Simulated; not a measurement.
Method: PBE, with U_eff = 3.55 eV on Mo d (all-electron-ortho-atomic projectors), spin-orbit coupling; PAW, plane waves to 420 eV, 6×6×6 Γ-centred mesh, gaussian occupations (width 0.0124 eV), atoms fixed.

Computed maps in the lattice plane spanned by b (left to right, 4.08 Å, 12 points from zero) and c (bottom to top, 4.08 Å, 12 points from zero), 90° apart, at height 0.000 along a. The fields are smooth PAW ones with compensation charges, not the true ones near nuclei.

Valence density. Digits on a logarithmic scale: 0 up to 0.03 e/Å³, each further digit a factor of 1.6, 9 from 1.3 e/Å³ up:
```
999689998699
997568886579
765334543356
986311111368
998410001489
998510001589
998410001489
986311111368
765334543356
997568886579
999689998699
999799999799
```

ELF less spin currents. Ten even steps from '0' (0.00) to '9' (0.81):
```
797189998179
675149994157
011014641011
984100100148
899400000499
499610001699
899400000499
984100100148
011014641011
675149994157
797189998179
376098489067
```

**Question.** The cell is MoF$_{3}$. Which atoms lie within 0.2 Å of this plane, and where (fractions of b and c)?

**Answer.** Mo at (0.00, 0.00), F at (0.50, 0.00), F at (0.00, 0.50). The whole cell:
```
CELL_PARAMETERS angstrom
4.08400 0.00000 0.00000
0.00000 4.08400 0.00000
0.00000 0.00000 4.08400
ATOMIC_POSITIONS crystal
Mo 0.00000 0.00000 0.00000
F 0.50000 0.00000 0.00000
F 0.00000 0.50000 0.00000
F 0.00000 0.00000 0.50000
```

The state carries no moments; the state need not be the lowest.

Origin: a known structure type with other elements, at an estimated volume, so it need not be a known compound. Caveats: started without moments under time reversal, so no moment could form.

Run time: the run behind this (4 atoms in its input) took 3.1 min on 2 threads (processor not recorded). The program was a development build.
